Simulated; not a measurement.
Equilibrium properties in the fcc structure, computed with r²SCAN (all-electron LAPW, point nucleus), no spin polarisation, no spin–orbit coupling, Fermi–Dirac smearing of 0.1 eV, k-spacing 0.18 to 0.19 Å⁻¹:

```csv
crystal,a₀ (Å),V₀ (Å³/atom),B₀ (GPa)
Er,5.180,34.75,17.4
Tm,5.194,35.03,18.6
Lu,4.888,29.19,41
Hf,4.479,22.46,103
Os,3.832,14.06,418
Au,4.124,17.54,153
```

Q: Give the same for Yb, Re, Pt.

A: 
| crystal | a₀ (Å) | V₀ (Å³/atom) | B₀ (GPa) |
| --- | --- | --- | --- |
| Yb | 5.217 | 35.50 | 18.8 |
| Re | 3.893 | 14.75 | 386 |
| Pt | 3.942 | 15.31 | 270 |

Model structures, not the usual forms at ambient conditions (metastable or hypothetical): Er, Tm, Lu, Hf, Re, Os. The open f shell of Er, Tm is treated without spin here, so this is a model state and not the ground state. With an open f shell the self-consistent state may not be the lowest one. Semilocal functionals place the filled 4f shell of Yb metal too near the Fermi level and overbind it.
